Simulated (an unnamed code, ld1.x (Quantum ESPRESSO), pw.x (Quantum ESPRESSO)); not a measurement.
Rb: does the TM potential hold in the solid?

* Element: Rb (Z = 37)
* Generator: ld1.x (Quantum ESPRESSO) 7.5
* Type: norm-conserving Troullier–Martins (Kleinman–Bylander form)
* Functional: LDA (PW92)
* Relativity: scalar-relativistic
* Frozen core: [Kr]
* Valence charge: 1
* Reference configuration: 5s1 5p0
* Partial waves: 5s (bound): rc 3.90 bohr; 5p (bound, empty): rc 3.50 bohr; 4d channel at 0.45 Ry: rc 3.55 bohr; 4f channel at 0.1 Ry: rc 3.65 bohr
* Local potential: all-electron potential smoothed inside 2.70 bohr (lloc = -1)
* Core correction: Bessel-smoothed model core inside 1.85 bohr

Atomic tests: cutoffs needed: 6 Ry and 6 Ry (the cutoffs (Ry, on a coarse ladder) from which the occupation-weighted sum of valence levels, in a spherical-Bessel basis at the reference potential, stays within 10 and 1 mRy of its value at 400 Ry); ghost test: ghost state, extra bound levels that the all-electron valence spectrum of the same l lacks: s at -9.2 eV; a true bound ghost makes a file unfit for plane-wave use (spherical-Bessel basis up to 400 Ry, 20 bohr box); largest excitation error: -3.6 meV (all-electron minus pseudo) for 5s0.5 5p0, out of 2 test configurations.

Crystal test: bcc Rb in pw.x 7.5, no spin, 9³ k-points, Fermi–Dirac smearing 0.01 Ry, cutoffs 50/200 Ry. The reference is all-electron LAPW (unnamed code) with the same functional, mesh and smearing; V0 and B0 come from Birch–Murnaghan fits to the pressures at five volumes. Errors are pseudo minus all-electron; Δ is the rms difference of the E(V) curves that follow from these fits, minima aligned, over ±6 % about the mean V0. Mesh and smearing are coarse, so the numbers serve the comparison and aren't converged zero-temperature values; the lattice is a test structure that the element need not adopt.

| V (Å³/atom) | P all-electron (GPa) | P pseudo (GPa) |
| --- | --- | --- |
| 74.012 | 0.19 | -0.07 |
| 75.959 | 0.08 | -0.12 |
| 77.907 | -0.01 | -0.16 |
| 79.855 | -0.09 | -0.20 |
| 81.802 | -0.16 | -0.23 |

All-electron: a0 = 5.376 Å (V0 = 77.71 Å³/atom), B0 = 3.5 GPa.

Pseudopotential: mean pressure error (GPa): -0.16. The pressure does not cross zero within the volumes sampled, so no fit is given. This is a poor potential for the solid. Note: ghost state, extra bound levels that the all-electron valence spectrum of the same l lacks: s at -9.2 eV. A true bound ghost makes a file unfit for plane-wave use.

Problem. At the middle volume, how do free energy and pressure move when the wave cutoff is lowered (ecutrho kept at four times it)?

Solution.

| cutoff (Ry) | shift of F (meV/atom) | shift of P (GPa) |
| --- | --- | --- |
| 22 | +0.1 | -0.00 |
| 30 | +0.0 | +0.00 |
| 40 | +0.0 | +0.00 |

The run at the middle volume (35 k-points, 15 iterations) took about 16 s on one core of a shared host (Neoverse-V1, 32 threads, 247 GiB, load 15).
